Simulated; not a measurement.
TiSe:

```
Ti Se
1.0
     0.00000    3.10300    3.10300
     3.10300    0.00000    3.10300
     3.10300    3.10300    0.00000
Ti Se
1 1
Direct
  0.00000 0.00000 0.00000
  0.25000 0.25000 0.25000
```

The cell comes from a database or a generator and needn't be the stable form of this composition.

Base run:

* Program: an electronic-structure code
* Functional: r2SCAN
* Potentials or basis: built-in PAW
* Cutoff: 500 eV
* Density cutoff: 2000 eV
* k mesh: 8 × 8 × 8
* Occupations: fermi-dirac, width 0.05 eV
* Spin: no spin polarisation
* Hubbard terms: Ti d U = 2 eV

Its results: band gap on the k mesh none (metal or under the smearing width); pressure -9.7 GPa.

Problem. After a change of settings the same cell gave: band gap on the k mesh none (metal or under the smearing width); pressure -6.2 GPa. Which change was it?
A. hubbard terms from Ti d U = 2 eV to Ti d U = 8 eV
B. functional from r2SCAN to PBE; cutoff from 500 eV to 420 eV; density cutoff from 2000 eV to 1680 eV; hubbard terms from Ti d U = 2 eV to none; hubbard projectors from ortho-atomic (the default) to none
C. hubbard terms from Ti d U = 2 eV to Ti d U = 5 eV
D. hubbard terms from Ti d U = 2 eV to none; hubbard projectors from ortho-atomic (the default) to none

Solution. A.

Caveats: U without spin polarisation on a metal has little footing; the PAW data sets come from PBE, with cores solved anew for the run's functional, which leaves a small shift of forces and pressure; the density of states is complete only up to the lowest level of the last band computed.

Not every run made on this cell is shown here.

Timing: 9 timed runs behind this (inputs of 2 atoms) took 1.7 to 18 s of wall time each (median 17 s), on 1 to 2 threads of Arm Neoverse V1 or Intel Xeon at 2.3 GHz. Among them: PBE single point, 1.7 s on one thread. Launch command of the longest: `dft run input.yaml --threads 2 --pin off --max-ram 5632MiB --backend cpu --events-out ev --progress --plain --runs-dir out`. The hosts were shared, so the times are rough. The program was a development build.
